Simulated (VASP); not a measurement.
## Moissanite 6O SiC: the relaxed cell at several levels

How close do the usual functionals, with and without dispersion, come to the cell of Moissanite 6O SiC? The levels: LDA, PBE, r2SCAN, PBE + D3(BJ), r2SCAN + rVV10, rev-vdW-DF2, PBE + TS and SCAN. LASPH is on for some levels and off for others; the table marks which. The start is a cell from a database of measured crystal structures.

Main program and level: VASP 6.6.1; LDA; plane waves and PAW (Si, C), in the first sound run; inputs show where later runs differ.

## (1) The starting structure

Before any relaxation, the start is as follows. It takes space group Cmc2_1 (No. 36, orthorhombic). The conventional cell has a = 3.078 Å, b = 5.335 Å, c = 15.122 Å, α = 90.00°, β = 90.00°, γ = 90.00°. Nearest to Si lie 4 C at 1.87 to 1.91 Å. Nearest to Si lie 4 C at 1.87 to 1.92 Å. Nearest to C lie 4 Si at 1.87 to 1.92 Å. C has 4 Si at 1.87 to 1.91 Å nearest. Farther neighbours are not listed.

As a file:

```
Si C
1.0
     1.53890   -2.66750    0.00000
     1.53890    2.66750    0.00000
     0.00000    0.00000   15.12190
Si C
6 6
Direct
  0.16730 0.83270 0.85800
  0.83270 0.16730 0.35800
  0.50070 0.49930 0.52410
  0.49930 0.50070 0.02410
  0.83570 0.16430 0.69124
  0.16430 0.83570 0.19124
  0.49600 0.50400 0.65030
  0.50400 0.49600 0.15030
  0.16000 0.84000 0.98170
  0.84000 0.16000 0.48170
  0.82900 0.17100 0.81680
  0.17100 0.82900 0.31680
```

## (2) Relaxation with LDA

Properties are meant for the cell that this level of theory prefers, so cell and atoms are relaxed first (ISIF = 3) until forces and stress are small; EDIFFG sets the threshold. LDA, the lowest rung, knows the local density alone.

File INCAR:

```
SYSTEM = SiC
PREC = Accurate
ENCUT = 560
EDIFF = 1E-06
NELM = 100
ISMEAR = -1
SIGMA = 0.05
LREAL = .FALSE.
ALGO = Normal
GGA = CA
NBANDS = 36
LORBIT = 11
LWAVE = .FALSE.
LCHARG = .FALSE.
KPAR = 8
IBRION = 2
NSW = 60
ISIF = 3
EDIFFG = -0.01
```

File POSCAR:

```
SiC
1.0
    1.5389000000     -2.6675000000      0.0000000000
    1.5389000000      2.6675000000      0.0000000000
    0.0000000000      0.0000000000     15.1219000000
Si C
6 6
Direct
    0.1673000000      0.8327000000      0.8580000000
    0.8327000000      0.1673000000      0.3580000000
    0.5007000000      0.4993000000      0.5241000000
    0.4993000000      0.5007000000      0.0241000000
    0.8357000000      0.1643000000      0.6912400000
    0.1643000000      0.8357000000      0.1912400000
    0.4960000000      0.5040000000      0.6503000000
    0.5040000000      0.4960000000      0.1503000000
    0.1600000000      0.8400000000      0.9817000000
    0.8400000000      0.1600000000      0.4817000000
    0.8290000000      0.1710000000      0.8168000000
    0.1710000000      0.8290000000      0.3168000000
```

File KPOINTS:

```
Automatic mesh
0
Gamma
8 8 2
0 0 0
```

PAW data sets: Si and C (PBE family, release 64).

Started as:

```bash
mpirun -np 8 vasp_std
```

Numbers of over 12 decimals in the logs are rounded to 6 here.

The log of the run:

```text
[banner, memory and clock lines left out]
running    8 mpi-ranks, on    1 nodes
 distrk:  each k-point on    1 cores,    8 groups
 distr:  one band on    1 cores,    1 groups

 POSCAR found type information on POSCAR SiC
 POSCAR found :  2 types and      12 ions
|                                                                             |
|           W    W    AA    RRRRR   N    N  II  N    N   GGGG   !!!           |
|           W    W   A  A   R    R  NN   N  II  NN   N  G    G  !!!           |
|           W    W  A    A  R    R  N N  N  II  N N  N  G       !!!           |
|           W WW W  AAAAAA  RRRRR   N  N N  II  N  N N  G  GGG   !            |
|           WW  WW  A    A  R   R   N   NN  II  N   NN  G    G                |
|           W    W  A    A  R    R  N    N  II  N    N   GGGG   !!!           |
|                                                                             |
|     For optimal performance we recommend to set                             |
|       NCORE = 2 up to number-of-cores-per-socket                            |
|     NCORE specifies how many cores store one orbital (NPAR=cpu/NCORE).      |
|     This setting can greatly improve the performance of VASP for DFT.       |
|     The default, NCORE=1 might be grossly inefficient on modern             |
|     multi-core architectures or massively parallel machines. Do your        |
|     Unfortunately you need to use the default for GW and RPA                |
|     calculations (for HF NCORE is supported but not extensively tested      |
|     yet).                                                                   |
|                                                                             |

|                                                                             |
|               ----> ADVICE to this user running VASP <----                  |
|                                                                             |
|     You enforced a specific xc type in the INCAR file but a different       |
|     [... a line on the potential file left out ...]
|     I HOPE YOU KNOW WHAT YOU ARE DOING!                                     |
|                                                                             |

 LDA part: xc-table for (Slater(with rela. corr.)+CA(PZ))
 , standard interpolation
 POSCAR, INCAR and KPOINTS ok, starting setup
 FFT: planning ... GRIDC
 FFT: planning ... GRID_SOFT
 FFT: planning ... GRID
 WAVECAR not read
 entering main loop
       N       E                     dE             d eps       ncg     rms          rms(c)
DAV:   1     0.120059654426E+03    0.12006E+03   -0.22825E+04  3024   0.128E+03
DAV:   2    -0.987142556819E+02   -0.21877E+03   -0.20548E+03  3944   0.215E+02
DAV:   3    -0.110824735910E+03   -0.12110E+02   -0.12023E+02  3952   0.477E+01
DAV:   4    -0.111012868523E+03   -0.18813E+00   -0.18770E+00  3856   0.678E+00
DAV:   5    -0.111016989280E+03   -0.41208E-02   -0.41171E-02  3876   0.959E-01    0.202E+01
DAV:   6    -0.999230260298E+02    0.11094E+02   -0.33058E+01  3732   0.212E+01    0.848E+00
DAV:   7    -0.995748600439E+02    0.34817E+00   -0.30179E+00  4004   0.667E+00    0.379E+00
DAV:   8    -0.994704729313E+02    0.10439E+00   -0.20050E-01  3640   0.179E+00    0.120E+00
DAV:   9    -0.994548116121E+02    0.15661E-01   -0.28249E-02  3740   0.723E-01    0.168E-01
DAV:  10    -0.994549641579E+02   -0.15255E-03   -0.20932E-03  3684   0.199E-01    0.803E-02
DAV:  11    -0.994549765045E+02   -0.12347E-04   -0.60438E-05  3908   0.412E-02    0.322E-02
DAV:  12    -0.994549686004E+02    0.79041E-05   -0.10922E-05  3736   0.141E-02    0.132E-02
DAV:  13    -0.994549674948E+02    0.11056E-05   -0.53077E-06  3480   0.845E-03    0.203E-03
DAV:  14    -0.994549674771E+02    0.17664E-07   -0.23773E-07  2160   0.266E-03
   1 F= -.99454967E+02 E0= -.99454967E+02  d E =-.994550E+02
 curvature:   0.00 expect dE= 0.000E+00 dE for cont linesearch  0.000E+00
 trial: gam= 0.00000 g(F)=  0.217E+00 g(S)=  0.701E-01 ort = 0.000E+00 (trialstep = 0.100E+01)
 search vector abs. value=  0.287E+00
 bond charge predicted
       N       E                     dE             d eps       ncg     rms          rms(c)
DAV:   1    -0.995100426876E+02   -0.55075E-01   -0.19770E+01  3164   0.232E+01    0.188E+00
DAV:   2    -0.994850584092E+02    0.24984E-01   -0.49275E-01  3944   0.342E+00    0.923E-01
DAV:   3    -0.994600552829E+02    0.25003E-01   -0.42911E-02  3840   0.115E+00    0.306E-01
DAV:   4    -0.994585185367E+02    0.15367E-02   -0.15247E-02  3796   0.546E-01    0.152E-01
DAV:   5    -0.994584952027E+02    0.23334E-04   -0.11054E-03  3760   0.157E-01    0.920E-02
DAV:   6    -0.994584485251E+02    0.46678E-04   -0.76546E-05  3816   0.414E-02    0.280E-02
DAV:   7    -0.994584428900E+02    0.56351E-05   -0.25652E-05  3688   0.249E-02    0.810E-03
DAV:   8    -0.994584426264E+02    0.26356E-06   -0.39039E-06  3000   0.959E-03
   2 F= -.99458443E+02 E0= -.99458443E+02  d E =-.347515E-02
[... from here on, the cycles between the ionic steps are left out ...]
   3 F= -.99530486E+02 E0= -.99530486E+02  d E =-.755182E-01
   4 F= -.99530479E+02 E0= -.99530479E+02  d E =-.755120E-01
   5 F= -.99534880E+02 E0= -.99534880E+02  d E =-.440054E-02
   6 F= -.99534881E+02 E0= -.99534881E+02  d E =-.440172E-02
   7 F= -.99535194E+02 E0= -.99535194E+02  d E =-.313129E-03
   8 F= -.99535247E+02 E0= -.99535247E+02  d E =-.365510E-03
   9 F= -.99535514E+02 E0= -.99535514E+02  d E =-.267441E-03
  10 F= -.99535801E+02 E0= -.99535801E+02  d E =-.554093E-03
  11 F= -.99535979E+02 E0= -.99535979E+02  d E =-.177781E-03
  12 F= -.99536042E+02 E0= -.99536042E+02  d E =-.241005E-03
  13 F= -.99536116E+02 E0= -.99536116E+02  d E =-.744109E-04
  14 F= -.99536151E+02 E0= -.99536151E+02  d E =-.109672E-03
  15 F= -.99536217E+02 E0= -.99536217E+02  d E =-.656177E-04
  16 F= -.99536250E+02 E0= -.99536250E+02  d E =-.980445E-04
  17 F= -.99536300E+02 E0= -.99536300E+02  d E =-.504901E-04
 ZBRENT: can't locate minimum, use default step
 trial-energy change:   -0.000050  1 .order   -0.000049   -0.000055   -0.000042
 step:   1.5278(harm=  1.5881)  dis= 0.00424  next Energy=   -99.536365 (dE=-0.115E-03)
 bond charge predicted
       N       E                     dE             d eps       ncg     rms          rms(c)
DAV:   1    -0.995363675496E+02   -0.67280E-04   -0.38702E-02  3024   0.103E+00    0.409E-02
DAV:   2    -0.995363834103E+02   -0.15861E-04   -0.51983E-04  3928   0.107E-01    0.245E-02
DAV:   3    -0.995363721426E+02    0.11268E-04   -0.18546E-05  3796   0.232E-02    0.130E-02
DAV:   4    -0.995363697643E+02    0.23783E-05   -0.11144E-05  3808   0.159E-02    0.313E-03
DAV:   5    -0.995363698547E+02   -0.90408E-07   -0.18894E-06  2364   0.659E-03
  18 F= -.99536370E+02 E0= -.99536370E+02  d E =-.120327E-03
 curvature:  -3.33 expect dE=-0.321E-04 dE for cont linesearch -0.213E-06
 trial: gam= 0.03777 g(F)=  0.495E-05 g(S)=  0.470E-05 ort = 0.625E-05 (trialstep = 0.611E+00)
 search vector abs. value=  0.110E-04
 reached required accuracy - stopping structural energy minimisation
```

The job ended after 3 min (8 MPI ranks of Intel Xeon Platinum 8375C at 2.90GHz (Ice Lake), shared host; peak memory 2.7 GiB; 24 min of CPU time).

Lines that name or quote the potential files are left out of all logs, and their timing lines are given in words.

OUTCAR, selected parts (step 2):

```text
ion  position               nearest neighbor table
   1  0.167  0.833  0.858-  11 1.87  11 1.87   9 1.87  11 1.91   4 3.07   4 3.08   4 3.08   5 3.08
                             5 3.09   5 3.09
   2  0.833  0.167  0.358-  12 1.87  12 1.87  10 1.87  12 1.91   3 3.07   3 3.08   3 3.08   6 3.08
                             6 3.09   6 3.09
   3  0.501  0.499  0.524-  10 1.87  10 1.87   7 1.91  10 1.92   2 3.07   2 3.08   2 3.08   5 3.09
                             5 3.09   5 3.10
   4  0.499  0.501  0.024-   9 1.87   9 1.87   8 1.91   9 1.92   1 3.07   1 3.08   1 3.08   6 3.09
                             6 3.09   6 3.10
   5  0.836  0.164  0.691-   7 1.87   7 1.87  11 1.90   7 1.92   1 3.08   3 3.09   3 3.09   1 3.09
                             1 3.09   3 3.10
   6  0.164  0.836  0.191-   8 1.87   8 1.87  12 1.90   8 1.92   2 3.08   4 3.09   4 3.09   2 3.09
                             2 3.09   4 3.10
   7  0.496  0.504  0.650-   5 1.87   5 1.87   3 1.91   5 1.92
   8  0.504  0.496  0.150-   6 1.87   6 1.87   4 1.91   6 1.92
   9  0.160  0.840  0.982-   1 1.87   4 1.87   4 1.87   4 1.92
  10  0.840  0.160  0.482-   2 1.87   3 1.87   3 1.87   3 1.92
  11  0.829  0.171  0.817-   1 1.87   1 1.87   5 1.90   1 1.91
  12  0.171  0.829  0.317-   2 1.87   2 1.87   6 1.90   2 1.91

  LATTYP: Found a base centered orthorhombic cell.
 ALAT       =     3.0778000000
 B/A-ratio  =     1.7333809864
 C/A-ratio  =     4.9132172331

 Subroutine GETGRP returns: Found  4 space group operations
 (whereof  2 operations were pure point group operations)

The static configuration has the point symmetry C_1h.
 The point group associated with its full space group is C_2v.

 Found     42 irreducible k-points:

   k-points           NKPTS =     42   k-points in BZ     NKDIM =     42   number of bands    NBANDS=     36

   dimension x,y,z NGX =    24 NGY =   24 NGZ =  120
   dimension x,y,z NGXF=    48 NGYF=   48 NGZF=  240

   ENCUT  =  560.0 eV  41.16 Ry    6.42 a.u.   5.94  5.94 29.18*2*pi/ulx,y,z

   NELECT =      48.0000    total number of electrons

 k-points in reciprocal lattice and weights: Automatic mesh
   0.00000000  0.00000000  0.00000000       0.008
   0.12500000  0.00000000  0.00000000       0.031
   0.25000000  0.00000000  0.00000000       0.031
   0.37500000  0.00000000  0.00000000       0.031
   0.50000000  0.00000000  0.00000000       0.016
   0.12500000  0.12500000  0.00000000       0.016
   0.25000000  0.12500000  0.00000000       0.031
   0.37500000  0.12500000  0.00000000       0.031
   0.50000000  0.12500000  0.00000000       0.031
[...]
-0.37500000  0.37500000  0.50000000       0.016
   0.50000000  0.50000000  0.50000000       0.008

 average (electrostatic) potential at core
       1 -79.7482       2 -79.7482       3 -79.7978       4 -79.7978       5 -79.7314
       6 -79.7314       7 -44.5940       8 -44.5940       9 -44.6679      10 -44.6679
      11 -44.6066      12 -44.6066

 E-fermi :   9.0742

 k-point     1 :       0.0000    0.0000    0.0000
  band No.  band energies     occupation
    ...
     20       7.8000      2.00000
     21       7.8008      2.00000
     22       8.0700      2.00000
     23       8.1073      2.00000
     24       8.1081      2.00000
     25      13.3662      0.00000
     26      13.5289      0.00000
     27      13.9453      0.00000
     28      14.4522      0.00000
     29      14.5974      0.00000
    ...

 k-point     2 :       0.1250    0.0000    0.0000
  band No.  band energies     occupation
    ...
     20       7.2171      2.00000
     21       7.5005      2.00000
     22       7.5495      2.00000
     23       7.8963      2.00000
     24       7.9845      2.00000
     25      13.3379      0.00000
     26      13.6759      0.00000
     27      13.7473      0.00000
     28      14.3698      0.00000
     29      14.6275      0.00000
    ...

 k-point     3 :       0.2500    0.0000    0.0000
  band No.  band energies     occupation
    ...
     20       6.4420      2.00000
     21       6.9442      2.00000
     22       6.9743      2.00000
     23       7.3907      2.00000
     24       7.5704      2.00000
     25      11.7250      0.00000
     26      11.9641      0.00000
     27      12.4361      0.00000
     28      13.0842      0.00000
     29      13.8651      0.00000
    ...

  Total        0.0279475      0.0101878      0.0168920      0.0000000      0.0000000      0.0000000
  in kB        0.3653850      0.1331944      0.2208454      0.0000000      0.0000000      0.0000000
  external PRESSURE =       0.2398083 kB  Pullay stress =       0.0000000 kB

  energy-cutoff  :      560.00
  volume of cell :      122.55
      direct lattice vectors                 reciprocal lattice vectors
     1.533295247 -2.655804463  0.000000000     0.326095056 -0.188266872  0.000000000
     1.533295247  2.655804463  0.000000000     0.326095056  0.188266872  0.000000000
     0.000000000  0.000000000 15.047044790     0.000000000  0.000000000  0.066458232

 POSITION                                       TOTAL-FORCE (eV/Angst)
 -----------------------------------------------------------------------------------
      1.53330      1.77096     12.90600         0.000000      0.000191     -0.001480
      1.53330     -1.77096      5.38248         0.000000     -0.000191     -0.001480
      1.53330     -0.00012      7.89183         0.000000     -0.002583     -0.001026
      1.53330      0.00012      0.36831         0.000000      0.002583     -0.001026
      1.53330     -1.77065     10.40085         0.000000      0.004099     -0.000115
      1.53330      1.77065      2.87733         0.000000     -0.004099     -0.000115
      1.53330      0.00002      9.77808         0.000000     -0.003066      0.001439
      1.53330     -0.00002      2.25456         0.000000      0.003066      0.001439
      1.53330      1.77082     14.78656         0.000000     -0.002558      0.001438
      1.53330     -1.77082      7.26304         0.000000      0.002558      0.001438
      1.53330     -1.77007     12.28152         0.000000     -0.002100     -0.000256
      1.53330      1.77007      4.75800         0.000000      0.002100     -0.000256
 -----------------------------------------------------------------------------------
    total drift:                                0.000000     -0.000000     -0.000052

  FREE ENERGIE OF THE ION-ELECTRON SYSTEM (eV)
  ---------------------------------------------------
  free  energy   TOTEN  =       -99.5363698547 eV

  energy  without entropy=      -99.5363698543  energy(sigma->0) =      -99.53636985

 reached required accuracy - stopping structural energy minimisation

 total charge
# of ion       s       p       d       tot
------------------------------------------
    1        0.708   0.985   0.000   1.693
    2        0.708   0.985   0.000   1.693
    3        0.708   0.983   0.000   1.691
    4        0.708   0.983   0.000   1.691
    5        0.708   0.982   0.000   1.690
    6        0.708   0.982   0.000   1.690
    7        0.822   1.722   0.000   2.544
    8        0.822   1.722   0.000   2.544
    9        0.822   1.721   0.000   2.543
   10        0.822   1.721   0.000   2.543
   11        0.822   1.722   0.000   2.544
   12        0.822   1.722   0.000   2.544
--------------------------------------------------
tot          9.180  16.228   0.000  25.408

[... 3 further parts left out ...]
```

CONTCAR:

```
SiC
   1.00000000000000
     1.5332952469944232   -2.6558044628303428    0.0000000000000000
     1.5332952469944232    2.6558044628303428    0.0000000000000000
     0.0000000000000000    0.0000000000000000   15.0470447897272219
  Si              C
     6     6
Direct
     0.1665865681287869    0.8334134318712131    0.8577098494924991
     0.8334134318712131    0.1665865681287869    0.3577098494924991
     0.5000228301138232    0.4999771698861769    0.5244769508311964
     0.4999771698861769    0.5000228301138232    0.0244769508311962
     0.8333555224571572    0.1666444775428430    0.6912224227211822
     0.1666444775428430    0.8333555224571572    0.1912224227211821
     0.4999959214328907    0.5000040785671093    0.6498337899442750
     0.5000040785671093    0.4999959214328907    0.1498337899442751
     0.1666133064131990    0.8333866935868008    0.9826885863525752
     0.8333866935868008    0.1666133064131990    0.4826885863525751
     0.8332459876027181    0.1667540123972822    0.8162084006582728
     0.1667540123972822    0.8332459876027181    0.3162084006582727
```

The gap is read on the k-mesh alone, so it is an upper bound where the band edges lie off the mesh. The PAW data sets were made with PBE, though LDA sets exist; this is a small mismatch. The run keeps the 4 symmetry operations of its start, so it cannot find a distortion of lower symmetry.

Step by step:

```csv
step,energy less that of the first step (eV),largest force (eV/Å),pressure (GPa),volume (Å³)
1,0.0000,0.7190,-2.70,124.15
2,-0.0035,0.7847,3.09,121.04
3,-0.0755,0.1520,0.04,122.54
4,-0.0755,0.1570,0.10,122.51
5,-0.0799,0.0648,0.15,122.48
6,-0.0799,0.0636,0.15,122.48
7,-0.0802,0.0446,-0.13,122.63
8,-0.0803,0.0335,-0.06,122.59
9,-0.0805,0.0351,-0.05,122.59
10,-0.0808,0.0455,-0.03,122.57
11,-0.0810,0.0226,0.00,122.56
12,-0.0811,0.0285,0.04,122.54
13,-0.0811,0.0237,0.01,122.56
14,-0.0812,0.0210,-0.03,122.58
15,-0.0812,0.0169,-0.01,122.57
16,-0.0813,0.0281,0.01,122.55
17,-0.0813,0.0209,0.02,122.55
18,-0.0814,0.0041,0.02,122.55
```

```csv
cell as run,before,after,change
a (Å),3.080,3.067,-0.4 %
b (Å),3.080,3.067,-0.4 %
c (Å),15.122,15.047,-0.5 %
γ (°),120.04,120.00,-0.0 %
volume (Å³/atom),10.35,10.21,-1.3 %
```

The atoms that moved most (Å, as changes of fractional coordinates times the final cell):

```csv
atom,dx,dy,dz,length
C10,0.000,0.035,0.015,0.038
C9,0.000,-0.035,0.015,0.038
C11,0.000,-0.023,-0.009,0.024
C12,0.000,0.023,-0.009,0.024
C7,0.000,-0.021,-0.007,0.022
C8,0.000,0.021,-0.007,0.022
Si6,0.000,-0.012,0.000,0.012
Si5,0.000,0.012,0.000,0.012
```

Final coordinates:

```cif
data_structure
_symmetry_space_group_name_H-M 'P 1'
_symmetry_Int_Tables_number 1
_cell_length_a 3.0666
_cell_length_b 3.0666
_cell_length_c 15.0470
_cell_angle_alpha 90.000
_cell_angle_beta 90.000
_cell_angle_gamma 120.001
_cell_volume 122.55
loop_
_atom_site_label
_atom_site_type_symbol
_atom_site_fract_x
_atom_site_fract_y
_atom_site_fract_z
_atom_site_occupancy
Si1 Si 0.16659 0.83341 0.85771 1
Si2 Si 0.83341 0.16659 0.35771 1
Si3 Si 0.50002 0.49998 0.52448 1
Si4 Si 0.49998 0.50002 0.02448 1
Si5 Si 0.83336 0.16664 0.69122 1
Si6 Si 0.16664 0.83336 0.19122 1
C7 C 0.50000 0.50000 0.64983 1
C8 C 0.50000 0.50000 0.14983 1
C9 C 0.16661 0.83339 0.98269 1
C10 C 0.83339 0.16661 0.48269 1
C11 C 0.83325 0.16675 0.81621 1
C12 C 0.16675 0.83325 0.31621 1
```

This step gave:

```yaml
electrons: 48
bands: 36
irreducible_k_points: 42
symmetry_operations: 4
free_energy_toten: -99.5364 eV
fermi_energy: 9.074 eV
pressure: 0.02398 GPa
metallic: no
valence_top_at_k: 0, 0, 0
conduction_bottom_at_k: 0.5, 0.5, 0
least_direct_gap_at_k: 0.5, 0, 0
scf_cycles_over_all_ionic_steps: 97
gap_on_the_k_mesh: 1.969 eV
least_direct_gap_on_the_k_mesh: 3.084 eV
```

It ends with a largest force of 0.004 eV/Å and a pressure of 0.02 GPa. The volume lies -1.3 % from that of the database's start, which holds the thermal and zero-point expansion of its experiment.

[end of part 1 of 4]

[Lines on the potential files, build, host, timing and source positions are cut from VASP's logs without a mark.]

[Logs are printed without paths, hosts, clocks, repeated set-up lines and the standing remarks that a program may print on its own settings, such as how far it seeks lower states.]

[Hosts, paths, dates, database ids (printed as entryN), source tags and the programs' standing remarks are cut or masked in the printed files.]

[A measured line is paired with the nearest computed mode of its activity, which favours agreement.]

[In band tables of VASP the shares of atoms and orbitals are scaled to a sum of 1 inside the atoms' spheres.]
